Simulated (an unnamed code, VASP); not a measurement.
**BeSe in VASP and in the unnamed code**

```
CELL_PARAMETERS angstrom
3.65157 0.00000 0.00000
-1.82579 3.16236 0.00000
0.00000 0.00000 28.00000
ATOMIC_POSITIONS crystal
Be 0.33333 0.66667 0.50001
Se 0.66667 0.33333 0.49999
```

Alike in both runs: task single point; functional HSE06; dispersion D3(BJ); k mesh 6 × 6 × 1; occupations gaussian, width 0.02 eV; no spin polarisation.

|  | VASP | unnamed code |
| --- | --- | --- |
| version | VASP 6.6.1 | unnamed code |
| potentials or method | VASP PAW PBE potentials, release 64 (Be, Se) | scalar-relativistic, plane waves, PAW |
| plane-wave cutoff (eV) | 520 | 420 |
| valence electrons in the cell | 8 | 18 |

```tsv
	VASP	unnamed code	unnamed code less VASP
gap on the k mesh at the Fermi level (eV)	4.98	4.97	-0.010
least direct gap on the mesh (eV)	5.06	5.05	-0.009
dispersion energy (meV/atom)	-134.5	-134.5	+0.03
```

The two sets of potentials don't hold the same shells in valence. The unnamed code warned: «stress_exchange_threshold_loose».
